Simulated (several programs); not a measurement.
**What each method gives for ZrS₂ (3R-MoS2 type)**

ZrS₂ built on the 3R-MoS2 prototype, relaxed with r2SCAN+rVV10 in the unnamed code, was computed with several methods. It is trigonal, R3m (No. 160); a = 3.565 Å, c = 18.518 Å in the conventional setting, 22.64 Å³ an atom. Zr has 6 S at 2.58–2.59 Å; S has 3 Zr at 2.59 Å; S has 3 Zr at 2.58 Å. Simulation only: spin-unpolarised, and no claim that this is the phase found in nature.

```
CELL_PARAMETERS angstrom
1.78238 1.02906 6.17279
-1.78238 1.02906 6.17279
0.00000 -2.05812 6.17279
ATOMIC_POSITIONS crystal
Zr 0.99988 0.99988 0.99988
S 0.41789 0.41789 0.41789
S 0.24889 0.24889 0.24889
```

Gaps and times are for a single point on this cell; volume and bulk modulus come from each method's own relaxation or energy curve at fixed shape, which is too stiff where a cell has free coordinates or axes. Times are rough, from shared hosts (AMD EPYC 7R43 64-Core Processor; Arm Neoverse V1; NVIDIA H100 80GB HBM3), and each method has its own mesh and cell size. A double dagger marks a value from a curve with shape and coordinates held. A star marks a curve whose lowest point is an end point. PM7 (MOPAC), GFN1-xTB (tblite), GFN2-xTB (tblite) treat a cluster of cells at its zone centre, which samples few k points: where these miss a band edge, the gap comes out too large for that reason alone. Gaps from k meshes are read at a limited set of points (mesh, symmetry points, PBE's band edges), so each method's own least gap may be somewhat smaller. xTB and the PM methods were fitted mostly to molecules, and can miss a solid's gap by electronvolts. Minimal bases can be far off for gaps. Times of the plane-wave ladder aren't listed, since it ran on unlike processors and cards. Curves at held shape can't give the bulk modulus of a layered or molecular crystal, so none is listed. GLLB-SC's gap includes the derivative discontinuity. G0W0 is at finite bands, cutoff and mesh. d marks a direct gap, i an indirect one (no mark: not told apart), a dash a value that wasn't computed or didn't pass its checks.

```csv
method,kind,gap (eV),own volume (Å³/atom),bulk modulus (GPa),atoms computed,processor time
PBE-D3(BJ),semilocal,–,21.64,–,3,–
r2SCAN+rVV10,semilocal,–,22.64,–,3,–
PBE-D4,semilocal,–,22.19,–,3,–
light PBE (260 eV and a coarse mesh),light plane-wave,0.19 i,23.06‡,–,3,1.6 s
GFN1-xTB (tblite),tight binding,0.62,22.01‡,–,cluster,–
PBE,semilocal,0.18 i,–,–,3,–
GFN2-xTB (tblite),tight binding,0.60,24.87*‡,–,cluster,–
LDA,semilocal,0.06 i,–,–,3,–
r2SCAN,semilocal,0.46 i,–,–,3,–
PBE/SZV (CP2K),small basis,overlap 0.02,21.29‡,–,3,–
PBE/single zeta (GPAW),small basis,0.01,–,–,3,–
PBE/DZVP (CP2K),small basis,0.14 i,22.78‡,–,3,–
PBE+SOC,semilocal,0.19 i,–,–,3,–
GLLB-SC (GPAW),model potential,0.95,–,–,3,–
G0W0@r2SCAN (180 eV screening cutoff),many-body,1.13,–,–,3,–
PM7 (MOPAC),semi-empirical,4.87,–,–,cluster,–
G0W0@HSE06 (180 eV screening cutoff),many-body,1.31,–,–,3,–
G0W0@PBE (260 eV screening cutoff),many-body,1.06,–,–,3,–
G0W0@PBE0 (180 eV screening cutoff),many-body,1.51,–,–,3,–
G0W0@LDA (140 eV screening cutoff),many-body,0.92,–,–,3,–
PBE0,hybrid,1.62 i,–,–,3,–
HSE06,hybrid,0.94 i,–,–,3,–
DDH-PBE0,hybrid,0.83 i,–,–,3,–
HSE06+SOC,hybrid,0.95 i,–,–,3,–
```

Against HSE06 (0.94 eV) and with closed or daggered gaps left aside, the nearest gap at the points sampled is that of HSE06+SOC (+0.01 eV) and the farthest that of PM7 (MOPAC) (+3.93 eV). HSE06 is only a yardstick of convenience, and nearness to it can be luck.

Only the rows marked +SOC include spin-orbit coupling.
